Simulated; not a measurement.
Trial structure of TiW5C6, not yet relaxed:

```cif
data_structure
_symmetry_space_group_name_H-M 'P-6m2'
_symmetry_Int_Tables_number 187
_cell_length_a 3.2756
_cell_length_b 3.2756
_cell_length_c 19.1337
_cell_angle_alpha 90.000
_cell_angle_beta 90.000
_cell_angle_gamma 120.000
_cell_volume 177.79
loop_
_atom_site_label
_atom_site_type_symbol
_atom_site_symmetry_multiplicity
_atom_site_Wyckoff_symbol
_atom_site_fract_x
_atom_site_fract_y
_atom_site_fract_z
_atom_site_occupancy
Ti1 Ti 1 a 0.00000 0.00000 0.00000 1
W1 W 2 g 0.00000 0.00000 0.83333 1
W2 W 2 g 0.00000 0.00000 0.33333 1
W3 W 1 b 0.00000 0.00000 0.50000 1
C1 C 2 i 0.66667 0.33333 0.91667 1
C2 C 2 i 0.66667 0.33333 0.25000 1
C3 C 2 i 0.66667 0.33333 0.41667 1
```

All numbers below come from an electronic-structure code, DFT PBE, scalar-relativistic, plane waves, PAW. Settings: cutoff 420 eV, Γ-centred mesh 6×6×1 on the computed 12-atom cell, Gaussian smearing of 0.10 eV; no spin polarisation.

Energies over the elements count from the elements' standard structures at the same level, with no fitted energy shifts.

**Question.** What does a single point on this coarse mesh give?

**Answer.** The pressure is -57.7 GPa (the mean over three directions, positive in compression), the largest force is 1.39 eV/Å, and the energy is +0.91 eV/atom against the elements. The shortest distance is 2.47 Å.

**Question.** How much does it gain on relaxing, and where does it end?

**Answer.** Relaxing gains about 1.1 eV/atom (the start's value is from the coarse mesh, so the gain is rough) in 13 ionic steps and ends at −0.15 eV/atom on the finer mesh. The symmetry stays P-6m2 (No. 187). The volume per atom shrinks by 28.8 %, from 14.8 to 10.6 Å³. The shortest distance goes from 2.47 Å (Ti–C and W–C) to 2.16 Å (W–C). Conventional cell: a = 2.933 Å, c = 16.998 Å. Ti has 6 C at 2.23 Å, 2 W at 2.80 Å and 6 Ti at 2.93 Å; W on a site of symmetry 3m has 6 C at 2.16–2.23 Å, 1 Ti at 2.80 Å and 7 W at 2.85–2.93 Å; C on its first site is surrounded by 3 W at 2.16 Å and 3 Ti at 2.23 Å; 4 more sites not described.

The last run used collinear spin, a 12×12×4 mesh (in the run's order of axes) for its 12-atom cell and Gaussian smearing of 0.10 eV. Spin–orbit coupling, which can matter for W, is left out. The reference form of C is held partly by dispersion forces, which this level lacks. Another magnetic order may lie lower. The relaxation can't lower the symmetry of the start. A structure relaxed within its symmetry needn't be a true minimum.

Wall times with 12 atoms in the input, where recorded: PBE single point (2 runs), 7 to 24 s each; PBE cell relaxation (2 runs), 60 s to 14 min each. They ran on one thread of Arm Neoverse V2. Launch command: `dft run input.yaml --threads 1 --pin off --max-ram 2560MiB --backend cpu --events-out ev --progress --plain --runs-dir out`. Each time covers all that its run computed. The hosts were shared with other jobs. The program was a development build.
